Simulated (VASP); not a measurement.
Set up this calculation in VASP 6.6.1, as the native input.

```
Task                   : single point
Functional             : PBE
Potentials or basis    : VASP PAW PBE potentials, release 64 (Pb_d)
Cutoff                 : 520 eV
k mesh                 : 11 × 11 × 11
Occupations            : fermi-dirac, width 0.08 eV
Spin                   : no spin polarisation
Dipole correction      : no
Further INCAR settings : ALGO = Fast; EDIFF = 1e-07; NBANDS = 13
```

The structure of Pb lies in POSCAR:

```
Pb
1.0
    3.2559438940      0.0000000000      0.0000000000
    0.0000000000      3.2559438940      0.0000000000
    0.0000000000      0.0000000000      3.2559438940
Pb
1
Direct
    0.0000000000      0.0000000000      0.0000000000
```

This isn't the form of Pb at room conditions, which is fcc.

The input as run:

INCAR

```
  ALGO = Fast
  EDIFF = 1E-7
  ENCUT = 520
  GGA = PE
  ISIF = 2
  ISMEAR = -1
  LASPH = True
  LCHARG = False
  LREAL = False
  LWAVE = False
  NBANDS = 13
  NELM = 80
  PREC = Accurate
  SIGMA = 0.08
```

KPOINTS

```
k-points
0
Gamma
  11 11 11
```

Potentials or basis: VASP PAW PBE potentials, release 64 (Pb_d).

Run with:

```sh
$ cat potpaw_PBE.64/Pb_d/POTCAR > POTCAR
$ mpirun -np 1 vasp_std > vasp.out
```

It gave:

The pressure is -0.1 GPa and the band gap on the k mesh is none (metal or under the smearing width).

It took 15 s on 1 thread of AMD EPYC 7R13 Processor (Zen 3) (shared host), peak memory 0.12 GiB.
